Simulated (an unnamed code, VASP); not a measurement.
Two plane-wave programs on MnH4

```
Mn H
1.0
     1.86198   -1.86647    0.00000
     1.86198    1.86647    0.00000
     0.00000    0.00000    5.43440
Mn H
1 4
Direct
  0.50000 0.50000 0.00000
  0.50000 0.00000 0.80205
  0.00000 0.50000 0.19795
  0.50000 0.00000 0.19795
  0.00000 0.50000 0.80205
```

Alike in both runs: functional PBE; k mesh 4 × 4 × 2; occupations gaussian, width 0.15 eV; collinear spin.

The unnamed code relaxed the structure, and its values are those at the end. VASP's run is a single point on that final structure, the one shown.

```csv
,VASP,unnamed code
version,VASP 6.6.1,unnamed code
potentials or method,"VASP PAW PBE potentials, release 64 (Mn_pv, H)","scalar-relativistic, plane waves, PAW"
plane-wave cutoff (eV),520,420
valence electrons in the cell,17,19
```

The unnamed code gave:

```
gap on the k mesh at the Fermi level (eV)                     : none
pressure (GPa)                                                : 0.0
net moment per atom (μB)                                      : 0.38
size of the moment on the site where the two differ most (μB) : 1.57
```

Question: Which values does VASP return?

Answer: gap on the k mesh at the Fermi level (eV): none; pressure (GPa): -0.2; net moment per atom (μB): 0.37; size of the moment on the site where the two differ most (μB): 1.98.

Site moments also hang on the region over which each program counts them. A gap of «none» marks a metal or a gap that the smearing closes. The two sets of potentials don't hold the same shells in valence.

Caveats: the k mesh is coarse (spacing up to 0.60 Å⁻¹), so the values aren't converged.

Time and hardware:

|  | unnamed code | VASP |
| --- | --- | --- |
| wall time | 9.4 s | not given |
| run on | 1 thread | 1 core |
| processor | Intel Xeon Platinum 8488C (Sapphire Rapids) | Intel Xeon Platinum 8488C (Sapphire Rapids) |
| launch command | `dft run input.yaml --threads 1 --pin off --max-ram 2560MiB --backend cpu --events-out ev --progress --plain --runs-dir out` | `mpirun -np 1 vasp_std > vasp.out` |

Each time is that of a single run on a host shared with other jobs, which can slow it. The unnamed code's time covers its whole relaxation, of 7 steps. The unnamed code was a development build. These times show the scale of the cost.
